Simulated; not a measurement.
An added F started as a split pair with a F atom in rocksalt LiF, 65 atoms, charge 0

All numbers come from an electronic-structure code (PAW, plane waves, no spin–orbit coupling) at the single k point (¼, ¼, ¼) without its symmetry partners. The atoms were relaxed with PBEsol in a fixed cell; other functionals are single points on those atoms unless said otherwise. The valence top and gap of the host come from its small cell on a dense mesh, with the band extrema sought between the mesh points, lined up by the mean potential, PBEsol gap 9.05 eV, HSE06 (atoms relaxed with HSE06) gap 11.54 eV.

Cell: a = 8.015 Å, b = 8.015 Å, c = 8.015 Å, α = 90.00°, β = 90.00°, γ = 90.00°.

Nearest atoms after relaxation, from the placed atom (for vacancies from the middle of the vacant sites): Li at 1.80 Å, Li at 1.82 Å, Li at 1.82 Å, F at 1.83 Å, F at 2.32 Å, F at 2.32 Å, F at 2.35 Å, Li at 2.56 Å.

Chemical potentials μ are those of reference phases of the elements at zero temperature by the same functional (the usual solids, diamond for C, grey Sn, and the molecules H2, N2, O2, F2, Cl2, Br2 and S8).

```tsv
functional	E(defect) − E(host) − Σ nμ + q·E_VBM (eV)	monopole (eV)	alignment (eV)	formation energy at E_F = VBM (eV)	moment (μB)	wall time, shared host
PBEsol	1.94	0.00	0.00	1.94	1.0	8.5 s on NVIDIA GB300 (relaxation)
HSE06 (atoms relaxed with HSE06)	2.23	0.00	0.00	2.23	1.0	28 s on NVIDIA GB300 (relaxation)
```

HSE06 (atoms relaxed with HSE06) one-electron levels near the gap (the ten most localised at most), from the host's valence top:

```
level (eV)  spin  filling  atoms sharing it  element of the atom with most weight
      0.01    up     1.00              20.0                                spread
      0.08  down     1.00              21.0                                spread
      0.15    up     1.00              19.1                                     F
      0.23    up     1.00               6.8                                     F
      0.23    up     1.00              15.2                                     F
      0.25  down     1.00              12.6                                     F
      0.30  down     1.00              12.2                                     F
      0.36  down     1.00               5.4                                     F
      0.60    up     1.00               7.8                                     F
      4.91  down     0.00               2.5                                     F
```

All elements are taken at their own reference at once; growth conditions shift these energies, within the limits that competing phases set.

One k point and a cell of this size can leave errors of several tenths of an eV in such numbers.
